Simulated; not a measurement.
**Structures of Sb3Mo: which is lowest?**

Plane-wave DFT with scalar-relativistic PAW potentials, cutoff 420 eV, Γ-centred meshes chosen by cell and gap, Gaussian smearing with energies taken to zero width. Every cell was relaxed (cell and atoms) in a run of its own, within the symmetry of its start. Functional: PBE.

Relaxed structures (starts from databases or built by putting these elements on another compound's sites):
A. Fm-3m, 4 atoms in the computed cell, a = 7.096 Å; sites (symmetry × multiplicity) Sb -43m × 8 + m-3m × 4, Mo m-3m × 4; start: built
B. Pm-3m, 4 atoms in the computed cell, a = 4.527 Å; sites (symmetry × multiplicity) Sb 4/mm.m × 3, Mo m-3m × 1; start: built

Question: Rank them by energy. Could pressure change the order?

Answer:
| structure | group | E − E(lowest) (meV/atom) | V (Å³/atom) | gap on mesh (eV) |
| --- | --- | --- | --- | --- |
| A | Fm-3m | 0.0 | 22.33 | 0.00 |
| B | Pm-3m | 181 | 23.20 | 0.00 |

A is lowest, 181 meV/atom under B. The lowest is also the densest of these, so pressure wouldn't bring one of the others in at first order. Other structures may lie lower than all of these, and vibrations aren't counted.

Spin-orbit coupling is left out, which matters for the bands of heavy elements.

Run times: of two timed runs behind this (PBE cell relaxation; inputs of 4 atoms), the shorter needed 45 s of wall time and the longer 53 s, on one thread of AMD EPYC 7R43 (Zen 3) or Arm Neoverse V2. Launch command: `dft run input.yaml --threads 1 --pin off --max-ram 2560MiB --backend cpu --events-out ev --progress --plain --runs-dir out`. The hosts were shared with other jobs. The program was a development build.
